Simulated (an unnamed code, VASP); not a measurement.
**CsH: VASP beside the unnamed code**

The input INCAR:

```
SYSTEM = CsH
PREC = Accurate
ENCUT = 520
EDIFF = 1E-6
ISMEAR = 0
SIGMA = 0.01
LREAL = .False.
LASPH = .True.
NELM = 100
ALGO = Normal
ISIF = 2
LWAVE = .False.
LCHARG = .False.
GGA = PE
NBANDS = 12
```

KPOINTS

```
regular mesh
0
Gamma
  6 6 6
  0 0 0
```

POSCAR

```
CsH
1.0
    0.0000000000      3.1892664303      3.1892664303
    3.1892664303      0.0000000000      3.1892664303
    3.1892664303      3.1892664303      0.0000000000
Cs H
1 1
Direct
    0.0000000000      0.0000000000      0.0000000000
    0.5000000000      0.5000000000      0.5000000000
```

Input for the unnamed code:

```yaml
crystal:
  lattice:
    - [0.0, 3.1892664303, 3.1892664303]
    - [3.1892664303, 0.0, 3.1892664303]
    - [3.1892664303, 3.1892664303, 0.0]
  atoms:
    - { symbol: Cs, position: [0.0, 0.0, 0.0] }
    - { symbol: H, position: [0.5, 0.5, 0.5] }
kpoints:
  mp_grid: { grid: [6, 6, 6] }
hamiltonian:
  xc: pbe
scf:
  occupations: { method: fixed }
  n_extra_bands: 4
output:
  forces: true
  stress: true
  eigenvalues: true
```

The cell was built by a generator and needn't be a form met in nature.

Alike in both runs: task single point; functional PBE; k mesh 6 × 6 × 6; no spin polarisation.

|  | VASP | unnamed code |
| --- | --- | --- |
| version | VASP 6.6.1 | unnamed code |
| potentials or method | VASP PAW PBE potentials, release 64 (Cs_sv, H) | plane waves, PAW |
| plane-wave cutoff (eV) | 520 | 420 |
| occupations | gaussian, width 0.01 eV | fixed |
| valence electrons in the cell | 10 | 10 |

The unnamed code gave:

- gap on the k mesh at the Fermi level (eV): 2.33
- pressure (GPa): 0.3

Problem. Which values does VASP return?

Solution. gap on the k mesh at the Fermi level (eV): 2.31; pressure (GPa): 0.3.

Caveats: spin-orbit coupling is left out, which moves the levels of the heavy elements. A k mesh can miss the band edges.

Time and hardware:

|  | VASP | unnamed code |
| --- | --- | --- |
| wall time | not given | 1.1 s |
| run on | 1 core | 4 threads |
| processor | Intel Xeon Platinum 8559C (Emerald Rapids) | not recorded |
| launch command | `mpirun -np 1 vasp_std > vasp.out` | `dft run input.yaml --threads 4 --pin off --max-ram 3686MiB --backend cpu --events-out ev --progress --plain --runs-dir out` |

Each run was timed once on a shared host, so it is rough. A time includes anything else that the run computed. The unnamed code was a development build.
